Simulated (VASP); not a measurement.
# B97N98 (a cell with a defect) in VASP: relaxation of the atoms with PBE

Aim: the relaxation of the atoms of B97N98 (a cell with a defect) with PBE.

Everything below comes from runs of VASP 6.6.1. Logs are shortened: lines on timing, memory, paths and dates and some standing lists are left out, and cuts for length are marked.

## (1) The crystal as given

The cell holds a defect, 195 atoms: a = 17.584 Å, b = 17.584 Å, c = 6.660 Å, α = 90.00°, β = 90.00°, γ = 120.00°.

The cell was built by a generator and needn't be a form met in nature.

## (2) Relaxation of the atoms, PBE, collinear spin, ferromagnetic start

Input file INCAR:

```
SYSTEM = B97N98
PREC     = Accurate       ! precision mode
ENCUT    = 420            ! plane-wave cutoff, eV
EDIFF    = 1E-5           ! SCF threshold, eV
ISMEAR   = 0              ! smearing method
SIGMA    = 0.01           ! smearing width, eV
LREAL    = Auto         
LASPH    = .True.         ! aspherical terms in the spheres
NELM     = 80             ! most SCF steps
ALGO     = Fast           ! electronic algorithm
ISIF     = 2              ! what is computed and relaxed
LWAVE    = .False.        ! write WAVECAR
LCHARG   = .False.        ! write CHGCAR
ISPIN    = 2              ! spin polarisation
MAGMOM   = 0.66 0 0.66 0 0 0 0 0 0 0 0 0 0 0 0 0 0 0 0 0 0 0 0 0 0 0 0 0 0 0 0 0 0 0 0 0 0 0 0 0 0 0 0 0 0 0 0 0 0 0 0 0 0 0 0 0 0 0 0 0 0 0 0 0 0 0 0 0 0 0 0 0 0 0 0 0 0 0 0 0 0 0 0 0 0.66 0 0 0 0 0 0 0 0 0 0 0 0 0 0 0 0 0 0 0 0 0 0 0 0 0 0 0 0 0 0 0 0 0 0 0 0 0 0 0 0 0 0 0 0 0 0 0 0 0 0 0 0 0 0 0 0 0 0 0 0 0 0 0 0 0 0 0 0 0 0 0 0 0 0 0 0 0 0 0 0 0 0 0 0 0 0 0 0 0 0 0 0 0 0 0 0 0 0 0 0 0 0 0 0 0 0 0 0 0 0 ! initial moments
LORBIT   = 11             ! projections on sites
NUPDOWN  = 2              ! fixed moment
GGA      = PE             ! functional
IBRION   = 2              ! ionic algorithm
NSW      = 40             ! ionic steps
EDIFFG   = -0.01          ! ionic threshold
NELECT   = 782          
ISYM     = 0            
NCORE    = 1            
LUSENCCL = .False.
```

Input file KPOINTS:

```
regular mesh
0
Gamma
  1 1 1
  0 0 0
```

Input file POSCAR:

```
B97N98
1.0
   17.5840000000      0.0000000000      0.0000000000
   -8.7920000000     15.2281907001      0.0000000000
    0.0000000000      0.0000000000      6.6600000000
N B
98 97
Direct
    0.0952380952      0.0476190476      0.2500000000
    0.0476190476      0.0952380952      0.7500000000
    0.0952380952      0.1904761905      0.2500000000
    0.0476190476      0.2380952381      0.7500000000
    0.0952380952      0.3333333333      0.2500000000
    0.0476190476      0.3809523810      0.7500000000
[... 187 lines left out ...]
    0.9047619048      0.9523809524      0.2500000000
    0.9523809524      0.9047619048      0.7500000000
```

Potentials or basis: VASP PAW PBE potentials, release 64 (N, B).

On the command line:

```
$ cat potpaw_PBE.64/N/POTCAR potpaw_PBE.64/B/POTCAR > POTCAR
$ mpirun -np 1 vasp_gam > vasp.out
```

OUTCAR:

```text
SYSTEM = B97N98
   PREC = Accurate
   ENCUT = 420
   EDIFF = 1E-5
   ISMEAR = 0
   LREAL = Auto
   LASPH = .True.
   NELM = 80
   ISIF = 2
   ISPIN = 2
   LORBIT = 11
   NUPDOWN = 2
   GGA = PE
   IBRION = 2
   NSW = 40
   EDIFFG = -0.01
   NELECT = 782
   ISYM = 0

 ion  position               nearest neighbor table
   1  0.095  0.048  0.250- 110 1.45 112 1.45
   2  0.048  0.095  0.750-  99 1.45 183 1.45 101 1.45
   3  0.095  0.190  0.250- 100 1.45 114 1.45
   4  0.048  0.238  0.750- 103 1.45 101 1.45 185 1.45
   5  0.095  0.333  0.250- 100 1.45 116 1.45 102 1.45
   6  0.048  0.381  0.750- 105 1.45 187 1.45 103 1.45
   7  0.095  0.476  0.250- 102 1.45 104 1.45 118 1.45
   8  0.048  0.524  0.750- 107 1.45 105 1.45 189 1.45
   9  0.095  0.619  0.250- 104 1.45 120 1.45 106 1.45
[... 73 lines left out ...]
  83  0.810  0.905  0.250- 180 1.45 178 1.45 194 1.45
  84  0.762  0.952  0.750- 169 1.45 167 1.45 181 1.45
  85  0.952  0.048  0.250- 194 1.45 182 1.45
  86  0.905  0.095  0.750- 183 1.45 185 1.45 169 1.45
  87  0.952  0.190  0.250- 100 1.45 184 1.45 182 1.45
  88  0.905  0.238  0.750- 187 1.45 185 1.45 171 1.45
  89  0.952  0.333  0.250- 184 1.45 102 1.45 186 1.45
  90  0.905  0.381  0.750- 189 1.45 173 1.45 187 1.45
  91  0.952  0.476  0.250- 186 1.45 188 1.45 104 1.45
[... 102 lines left out ...]
 194  0.905  0.952  0.250-  85 1.45  97 1.45  83 1.45
 195  0.952  0.905  0.750-  14 1.45  98 1.45  96 1.45

IMPORTANT INFORMATION: All symmetrisations will be switched off!
NOSYMM: (Re-)initialisation of all symmetry stuff for point group C_1.

----------------------------------------------------------------------------------------

                                     Primitive cell

  volume of cell :    1783.3649

  direct lattice vectors                    reciprocal lattice vectors
    17.584000000  0.000000000  0.000000000     0.056869882  0.032833842 -0.000000000
    -8.792000000 15.228190700  0.000000000     0.000000000  0.065667683  0.000000000
     0.000000000  0.000000000  6.660000000     0.000000000 -0.000000000  0.150150150

  length of vectors
    17.584000000 17.584000000  6.660000000     0.065667683  0.065667683  0.150150150

  position of ions in fractional coordinates (direct lattice)
     0.095238095  0.047619048  0.250000000
     0.047619048  0.095238095  0.750000000
     0.095238095  0.190476191  0.250000000
     0.047619048  0.238095238  0.750000000
     0.095238095  0.333333333  0.250000000
     0.047619048  0.380952381  0.750000000
[... 187 lines left out ...]
     0.904761905  0.952380952  0.250000000
     0.952380952  0.904761905  0.750000000

  ion indices of the primitive-cell ions
   primitive index   ion index
                 1           1
                 2           2
                 3           3
                 4           4
                 5           5
   k-points           NKPTS =      1   k-points in BZ     NKDIM =      1   number of bands    NBANDS=    490
   number of dos      NEDOS =    301   number of ions     NIONS =    195
   total plane-waves  NPLWV = 691200
   dimension x,y,z NGX =   120 NGY =  120 NGZ =   48
   dimension x,y,z NGXF=   240 NGYF=  240 NGZF=   96
   ions per type =              98  97
   NGX,Y,Z   is equivalent  to a cutoff of  11.35, 11.35, 11.98 a.u.
   NGXF,Y,Z  is equivalent  to a cutoff of  22.69, 22.69, 23.96 a.u.
 SYSTEM =  B97N98
   PREC   = accura    normal or accurate (medium, high low for compatibility)
   ISTART =      0    job   : 0-new  1-cont  2-samecut
   ICHARG =      2    charge: 1-file 2-atom 10-const
   ISPIN  =      2    spin polarized calculation?
   LNONCOLLINEAR =      F non collinear calculations
   LSORBIT =      F    spin-orbit coupling
   LASPH  =      T    aspherical Exc in radial PAW
   ENCUT  =  420.0 eV  30.87 Ry    5.56 a.u.  29.38 29.38 11.13*2*pi/ulx,y,z
   NELM   =     80;   NELMIN=  2; NELMDL= -5     # of ELM steps
   EDIFF  = 0.1E-04   stopping-criterion for ELM
   LREAL  =      T    real-space projection
   EDIFFG = -.1E-01   stopping-criterion for IOM
   NSW    =     40    number of steps for IOM
   IBRION =      2    ionic relax: 0-MD 1-quasi-New 2-CG
   NFREE  =      1    steps in history (QN), initial steepest desc. (CG)
   ISIF   =      2    stress and relaxation
   ISYM   =      0    0-nonsym 1-usesym 2-fastsym
   POTIM  = 0.5000    time-step for ionic-motion
   TEBEG  =    0.0;   TEEND  =   0.0 temperature during run
   PSTRESS=    0.0 pullay stress
   NELECT =     782.0000    total number of electrons
   NUPDOWN=       2.0000    fix difference up-down
   EMIN   =  10.00;   EMAX   =-10.00  energy-range for DOS
   EFERMI =   0.00;   METHOD = LEGACY
   ISMEAR =     0;   SIGMA  =   0.01  broadening in eV -4-tet -1-fermi 0-gaus
   EFERMI_NEDOS =   21; number of points for ismear=-14 and -15
   IALGO  =     68    algorithm
   IMIX   =      4    mixing-type and parameters
     AMIX     =   0.40;   BMIX     =  1.00
     AMIX_MAG =   1.60;   BMIX_MAG =  1.00
  volume/ion in A,a.u.               =       9.15        61.72
  Fermi-wavevector in a.u.,A,eV,Ry     =   1.243742  2.350332 21.046777  1.546894
  Thomas-Fermi vector in A             =   2.378040
   LORBIT       =     11    0 simple, 1 ext, 2 COOP (PROOUT), +10 PAW based schemes
   GGA     = PE    functional components
   LHFCALC =     F    Hartree Fock is set to
   AEXX    =    0.0000 exact exchange contribution
   IVDW    =     0    specifies the selected vdW correction
   LEPSILON=     F    determine dielectric tensor
   LRPA    =     F    only Hartree local field effects (RPA)
 conjugate gradient relaxation of ions
 spin polarized calculation
 RMM-DIIS sequential band-by-band and
 Gauss-broadening in eV      SIGMA  =   0.01
  energy-cutoff  :      420.00
  volume of cell :     1783.36
 maximum number of plane-waves:     17427
 NGX is ok and might be reduce to   120
   NGX = 59   NGY = 59   NGZ = 23

--------------------------------------- Ionic step        1  -------------------------------------------

 number of electron     782.0000172 magnetization       1.9999047

 Free energy of the ion-electron system (eV)
  ---------------------------------------------------
  ext. energy  EPLUGINS =         0.00000000
  ---------------------------------------------------
  free energy    TOTEN  =     -1698.24223744 eV

  energy without entropy =    -1698.24223744  energy(sigma->0) =    -1698.24223744

------------------------ aborting loop because EDIFF is reached ----------------------------------------

  FORCE on cell =-STRESS in cart. coord.  units (eV):
  Direction    XX          YY          ZZ          XY          YZ          ZX
  --------------------------------------------------------------------------------------
  -------------------------------------------------------------------------------------
  Total      -18.2647114    -18.2649233     34.4833700     -0.0000621     -0.0000263     -0.0000425
  in kB      -16.4090404    -16.4092309     30.9799044     -0.0000558     -0.0000236     -0.0000382
  external PRESSURE =      -0.6127890 kB  Pullay stress =       0.0000000 kB
[... 668 lines left out ...]
  FREE ENERGIE OF THE ION-ELECTRON SYSTEM (eV)
  ---------------------------------------------------
  free  energy   TOTEN  =     -1698.6633101063 eV

  energy  without entropy=    -1698.6633101063  energy(sigma->0) =    -1698.66331011

[... ionic steps 4 to 17 ...]

--------------------------------------- Ionic step       18  -------------------------------------------

 number of electron     782.0000166 magnetization       1.9999999

------------------------ aborting loop because EDIFF is reached ----------------------------------------

  FORCE on cell =-STRESS in cart. coord.  units (eV):
  Direction    XX          YY          ZZ          XY          YZ          ZX
  --------------------------------------------------------------------------------------
  -------------------------------------------------------------------------------------
  Total      -12.7367259    -12.7421235     34.3507022     -0.0000957     -0.0000004     -0.0000006
  in kB      -11.4426911    -11.4475403     30.8607155     -0.0000860     -0.0000004     -0.0000005
  external PRESSURE =       2.6568280 kB  Pullay stress =       0.0000000 kB
[... 443 lines left out ...]
  energy  without entropy=    -1698.7440128707  energy(sigma->0) =    -1698.74401287

--------------------------------------- Ionic step       20  -------------------------------------------

 number of electron     782.0000166 magnetization       1.9999999

 Free energy of the ion-electron system (eV)
  ---------------------------------------------------
  ext. energy  EPLUGINS =         0.00000000
  ---------------------------------------------------
  free energy    TOTEN  =     -1698.74403661 eV

  energy without entropy =    -1698.74403661  energy(sigma->0) =    -1698.74403661

 E-fermi :   2.8656     XC(G=0):  -9.9917

 val. band max:        2.8097510746   @ k =   0.0000   0.0000   0.0000
 cond. band min:       4.4306330912   @ k =   0.0000   0.0000   0.0000
 fundamental gap:      1.6208820166
 Fermi energy:         2.8656073339

 spin component 1

 k-point     1 :       0.0000    0.0000    0.0000
  band No.  band energies     occupation
      1     -15.6141      1.00000
      2     -15.3217      1.00000
      3     -15.2918      1.00000
      4     -15.2547      1.00000
      5     -15.2547      1.00000
      6     -15.1538      1.00000
[... 395 lines left out ...]
    402       6.9806      0.00000
    403       6.9806      0.00000
 Fermi energy:         2.8656073339

 spin component 2

 k-point     1 :       0.0000    0.0000    0.0000
  band No.  band energies     occupation
      1     -15.6127      1.00000
      2     -15.3201      1.00000
      3     -15.2918      1.00000
      4     -15.2539      1.00000
      5     -15.2539      1.00000
      6     -15.1504      1.00000
[... 395 lines left out ...]
    402       6.9799      0.00000
    403       6.9800      0.00000
 [bands above 403 left out]

------------------------ aborting loop because EDIFF is reached ----------------------------------------

  FORCE on cell =-STRESS in cart. coord.  units (eV):
  Direction    XX          YY          ZZ          XY          YZ          ZX
  --------------------------------------------------------------------------------------
  -------------------------------------------------------------------------------------
  Total      -12.7393589    -12.7455384     34.3468665     -0.0001009      0.0000001     -0.0000003
  in kB      -11.4450566    -11.4506082     30.8572695     -0.0000907      0.0000001     -0.0000003
  external PRESSURE =       2.6538682 kB  Pullay stress =       0.0000000 kB
[... 210 lines left out ...]
  FREE ENERGIE OF THE ION-ELECTRON SYSTEM (eV)
  ---------------------------------------------------
  free  energy   TOTEN  =     -1698.7440366075 eV

  energy  without entropy=    -1698.7440366075  energy(sigma->0) =    -1698.74403661

 reached required accuracy - stopping structural energy minimisation

 total charge

# of ion       s       p       d       tot
------------------------------------------
    1        1.256   2.575   0.000   3.831
    2        1.233   2.766   0.000   3.999
    3        1.256   2.575   0.000   3.832
    4        1.232   2.762   0.000   3.994
    5        1.233   2.746   0.000   3.979
    6        1.232   2.759   0.000   3.991
[... 187 lines left out ...]
  194        0.746   1.437   0.000   2.182
  195        0.741   1.415   0.000   2.156
--------------------------------------------------
tot        192.832 407.340   0.000 600.172

 magnetization (x)

# of ion       s       p       d       tot
------------------------------------------
    1        0.040   0.394   0.000   0.434
    2       -0.000  -0.000   0.000  -0.001
    3        0.040   0.394   0.000   0.434
    4       -0.000  -0.001   0.000  -0.001
    5        0.004   0.023   0.000   0.027
    6        0.000  -0.000   0.000  -0.000
[... 187 lines left out ...]
  194        0.001   0.001   0.000   0.001
  195       -0.000  -0.000   0.000  -0.000
--------------------------------------------------
tot          0.156   1.384   0.000   1.540
```

Run time: 72 min. Hardware: 1 × NVIDIA H100 80GB with 1 thread of AMD EPYC 7R13 (Zen 3), shared host; peak memory 2.3 GiB.

Results:

- Free energy: -1698.7440 eV
- Energy gained by relaxing: 2.6 meV/atom
- Ionic steps: 20
- Largest force after relaxing: 0.009 eV/Å
- Net moment: 2.00 μB per cell
- Site moments: N +0.43, -0.00, +0.03, +0.00, +0.01; B +0.00, -0.00 μB
- Valence electrons inside the program's atomic spheres: N 3.83, 4.00, 3.99, 3.98; B 2.15, 2.18, 2.16, 2.17

Step by step:
| step | energy change (eV) | largest force (eV/Å) | pressure (GPa) |
| --- | --- | --- | --- |
| 1 | 0.0000 | 2.3805 | -0.06 |
| 2 | 2.9413 | 6.2153 | 1.11 |
| 3 | -0.4211 | 0.9375 | 0.07 |
| 4 | -0.3712 | 0.8389 | 0.27 |
| 5 | -0.4748 | 0.2924 | 0.15 |
| 6 | -0.4864 | 0.2869 | 0.22 |
| 7 | -0.4910 | 0.1760 | 0.20 |
| 8 | -0.4961 | 0.1429 | 0.24 |
| 9 | -0.4969 | 0.0907 | 0.23 |
| 10 | -0.4995 | 0.0582 | 0.25 |
| 11 | -0.4996 | 0.0562 | 0.24 |
| 12 | -0.5007 | 0.0434 | 0.26 |
| 13 | -0.5008 | 0.0329 | 0.25 |
| 14 | -0.5013 | 0.0335 | 0.26 |
| 15 | -0.5013 | 0.0295 | 0.26 |
| 16 | -0.5017 | 0.0252 | 0.26 |
| 17 | -0.5017 | 0.0250 | 0.26 |
| 18 | -0.5018 | 0.0125 | 0.27 |
| 19 | -0.5018 | 0.0115 | 0.27 |
| 20 | -0.5018 | 0.0092 | 0.27 |

Caveat: the cell carries a net charge on a neutralising background, which shifts energy and pressure; the cell is charged against a uniform background, so pressure and absolute levels hang on convention; the cutoff is under 1.25 times the usual one of these potentials, so pressure, stress and relaxed cells hold a basis-set (Pulay) error; the total moment is fixed, so each spin has its own Fermi level.
